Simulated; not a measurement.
# MoS₂ (bilayer, stacking AB): the band gap by level of theory

All numbers come from an electronic-structure code. Note: simulated data, non-magnetic, for a generated structure that need not be the stable one.

A MoS₂ bilayer, stacking AB, relaxed with r2SCAN+rVV10. The sheet's in-plane cell has a = 3.173 Å, b = 3.173 Å (γ = 120.0°), and its outermost atoms lie 9.33 Å apart along the normal. Mo is surrounded by 6 S at 2.40 Å; S is surrounded by 3 Mo at 2.40 Å.

```
CELL_PARAMETERS angstrom
3.17337 0.00000 0.00000
-1.58668 2.74822 0.00000
0.00000 0.00000 43.38004
ATOMIC_POSITIONS crystal
Mo 0.33333 0.66667 0.25108
S 0.66667 0.33333 0.28693
S 0.66667 0.33333 0.21522
Mo 0.66667 0.33333 0.39438
S 0.00000 0.00000 0.43023
S 0.00000 0.00000 0.35852
```
Two periodic directions, a and b.

Relaxed lattice by functional, symmetry kept:

| functional | k mesh | a (Å) | thickness (Å) |
| --- | --- | --- | --- |
| PBE-D3(BJ) | 12×12×1 | 3.153 | 9.16 |
| r2SCAN+rVV10 | 12×12×1 | 3.173 | 9.33 |
| PBE-D4 | 12×12×1 | 3.156 | 9.18 |

On this one geometry the levels give:

| level | k mesh | gap (eV) | kind | edges | least direct gap (eV) | rough cost |
| --- | --- | --- | --- | --- | --- | --- |
| LDA | 12×12×1 | 1.16 | indirect | Γ → K | 1.64 | 17 core-seconds |
| PBE | 12×12×1 | 1.19 | indirect | Γ → K | 1.64 | 23 core-seconds |
| PBE+SOC | 12×12×1 | 1.18 | indirect | Γ → K | 1.57 | 2.1 core-minutes |
| r2SCAN | 12×12×1 | 1.26 | indirect | Γ → K | 1.75 | 50 core-seconds |
| r2SCANh | 6×6×1 | 1.71 | indirect | Γ → K | 2.19 | 10 core-minutes |
| HSE06 | 6×6×1 | 1.68 | indirect | Γ → K | 2.11 | 5 core-minutes |
| PBE0 | 6×6×1 | 2.34 | indirect | Γ → K | 2.77 | 5 core-minutes |

PBE, PBE+SOC: smearing of 0.02 eV; the others have fixed occupations.
Wave cutoffs: 420 eV, 500 eV (r2SCAN, r2SCANh).
Costs come from shared machines and give only the order; PBE's includes the band path. The runs had 4 threads of Intel(R) Xeon(R) 6975P-C (Granite Rapids), on a shared host.

The HSE06 gap is indirect, 1.68 eV (Γ to K), below the direct gap of 2.11 eV at K. Spin-orbit coupling changes the PBE gap by -0.007 eV, to 1.18 eV.

r2SCAN covers 16 % of the step from PBE to HSE06, while HSE06 needs about 6 times r2SCAN's rough cost (on a coarser mesh). For gaps to 0.1 eV, spin-orbit coupling (up to 0.08 eV here) is at the margin. All these functionals give a gap of the same kind, indirect.

Only the levels marked +SOC include spin-orbit coupling.

For some runs the program warns that the potential is rough where the density is thin, which bears on empty states near the vacuum.
